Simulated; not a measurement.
All numbers below come from DFT PBE, scalar-relativistic, plane waves, PAW. All cells share a 420 eV cutoff and Γ-centred k meshes spaced at most about 0.3 Å⁻¹ (about 0.25 or finer for metals, 2π included). No spin polarisation.

Temperature and zero-point effects are left out.

Compare these two cells of Mo₂Ru₃, each relaxed at this level.

A.

```cif
data_structure
_symmetry_space_group_name_H-M 'R-3m:H'
_symmetry_Int_Tables_number 166
_cell_length_a 4.4150
_cell_length_b 4.4150
_cell_length_c 13.1980
_cell_angle_alpha 90.000
_cell_angle_beta 90.000
_cell_angle_gamma 120.000
_cell_volume 222.79
loop_
_atom_site_label
_atom_site_type_symbol
_atom_site_symmetry_multiplicity
_atom_site_Wyckoff_symbol
_atom_site_fract_x
_atom_site_fract_y
_atom_site_fract_z
_atom_site_occupancy
Mo1 Mo 6 c 0.00000 0.00000 0.80716 1
Ru1 Ru 6 c 0.66667 0.33333 0.72402 1
Ru2 Ru 3 a 0.00000 0.00000 0.00000 1
```

B.

```cif
data_structure
_symmetry_space_group_name_H-M 'P-6m2'
_symmetry_Int_Tables_number 187
_cell_length_a 2.7606
_cell_length_b 2.7606
_cell_length_c 22.0739
_cell_angle_alpha 90.000
_cell_angle_beta 90.000
_cell_angle_gamma 120.000
_cell_volume 145.68
loop_
_atom_site_label
_atom_site_type_symbol
_atom_site_symmetry_multiplicity
_atom_site_Wyckoff_symbol
_atom_site_fract_x
_atom_site_fract_y
_atom_site_fract_z
_atom_site_occupancy
Mo1 Mo 2 g 0.00000 0.00000 0.19714 1
Mo2 Mo 2 g 0.00000 0.00000 0.39907 1
Ru1 Ru 1 a 0.00000 0.00000 0.00000 1
Ru2 Ru 2 h 0.33333 0.66667 0.09690 1
Ru3 Ru 2 h 0.33333 0.66667 0.29842 1
Ru4 Ru 1 d 0.33333 0.66667 0.50000 1
```

Task: Which would you expect to be lower, and how large is the difference?

Result: B is lower, by 245 meV/atom. A has Mo and Ru ordered on bcc sites, space group R-3m (No. 166), 14.9 Å³/atom and no gap on its mesh; B has Mo and Ru ordered on hcp sites, space group P-6m2 (No. 187), 14.6 Å³/atom and no gap. Counting all near atoms (those within 1.25 times the shortest distance at each site; a plus sign parts nearer from farther groups; a slash parts the counts of unlike sites), A has Mo 8+6, Ru 14/8+6 and B has Mo 12, Ru 12. Even the lower one lies +0.06 eV/atom against the reference forms of the elements (uncorrected), so neither is stable at this level. Both come from invented guesses. Shaken at random and relaxed again, B came back. Checks on B: no imaginary mode at Γ (other wave vectors untested).

Cells without such a test can be saddle points.
